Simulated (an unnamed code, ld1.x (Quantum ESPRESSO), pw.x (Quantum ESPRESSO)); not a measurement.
# gold: does the RRKJ potential hold in the solid?

| Item | Value |
| --- | --- |
| Element | gold (Au) |
| Generator | ld1.x (Quantum ESPRESSO) 7.5 |
| Type | norm-conserving RRKJ (Kleinman–Bylander form) |
| Functional | PBE |
| Relativity | scalar-relativistic |
| Frozen core | [Xe] 4f14 |
| Valence charge | 11 |
| Reference configuration | 5d10 6s1 6p0 |
| Partial waves | 6p (bound, empty): rc 2.45 bohr; 5d (bound): rc 2.58 bohr; 6s (bound): rc 2.50 bohr |
| Local potential | the s channel |
| Core correction | a·sin(br)/r model core inside 1.10 bohr |

Crystal test: fcc Au in pw.x 7.5, no spin, 14³ k-points, Fermi–Dirac smearing 0.01 Ry, cutoffs 50/200 Ry. The lattice is a test structure that the element need not adopt, and mesh and smearing are coarse.

pw.x input:

```
&control
  calculation='scf', prefix='x', pseudo_dir='./', outdir='./tmp', tstress=.true., disk_io='none'
/
&system
  ibrav=0, nat=1, ntyp=1, ecutwfc=50, ecutrho=200, nbnd=13,
  occupations='smearing', smearing='fd', degauss=0.01
/
&electrons
  conv_thr=1e-09, mixing_beta=0.4, electron_maxstep=70
/
ATOMIC_SPECIES
Au 1.0 Au.UPF
CELL_PARAMETERS angstrom
  0.00000000 2.08611398 2.08611398
  2.08611398 0.00000000 2.08611398
  2.08611398 2.08611398 0.00000000
ATOMIC_POSITIONS crystal
Au 0.0000 0.0000 0.0000
K_POINTS automatic
14 14 14 0 0 0
```

```bash
pw.x < Au.scf.in > Au.scf.out
```

How does the run end?

It converges; the pressure is 3.66 GPa against -1.41 GPa from all-electron LAPW. This is a poor potential for the solid. The free energy does not fall steadily as the cutoff rises, most likely since the density grid, which shrinks with it, is too coarse for the model core; the lower cutoffs are not converged. The log shows:

```
     number of electrons       =        11.00
     number of Kohn-Sham states=           13
     kinetic-energy cutoff     =      50.0000  Ry
     charge density cutoff     =     200.0000  Ry
     scf convergence threshold =      1.0E-09
     Exchange-correlation= PBE
     number of k points=   104  Fermi-Dirac smearing, width (Ry)=  0.0100
     iteration #  1     ecut=    50.00 Ry     beta= 0.40
     total energy              =     -85.50069045 Ry
     estimated scf accuracy    <       0.05070249 Ry
     iteration #  2     ecut=    50.00 Ry     beta= 0.40
     total energy              =     -85.50542729 Ry
     estimated scf accuracy    <       0.00265902 Ry
     iteration #  3     ecut=    50.00 Ry     beta= 0.40
     total energy              =     -85.50590079 Ry
     estimated scf accuracy    <       0.00007508 Ry
     iteration #  4     ecut=    50.00 Ry     beta= 0.40
     total energy              =     -85.50590408 Ry
     estimated scf accuracy    <       0.00000107 Ry
     iteration #  5     ecut=    50.00 Ry     beta= 0.40
     total energy              =     -85.50590419 Ry
     estimated scf accuracy    <       0.00000001 Ry
     iteration #  6     ecut=    50.00 Ry     beta= 0.40
     total energy              =     -85.50590419 Ry
     estimated scf accuracy    <          1.8E-09 Ry
     iteration #  7     ecut=    50.00 Ry     beta= 0.40
     the Fermi energy is    15.3286 ev
!    total energy              =     -85.50590419 Ry
     estimated scf accuracy    <          4.9E-12 Ry
     smearing contrib. (-TS)   =      -0.00144646 Ry
     The total energy is F=E-TS. E is the sum of the following terms:
     one-electron contribution =      12.15691094 Ry
     hartree contribution      =       6.54404309 Ry
     xc contribution           =     -33.84234661 Ry
     ewald contribution        =     -70.36306514 Ry
     convergence has been achieved in   7 iterations
          total   stress  (Ry/bohr**3)                   (kbar)     P=       36.57
     Message from routine punch:
     Nothing written, as per user request (disk_io='none')
```

Timing: one of the runs behind this took 2.1 s of wall time on one thread of Arm Neoverse V1. The host was shared with other jobs, which can slow a run.
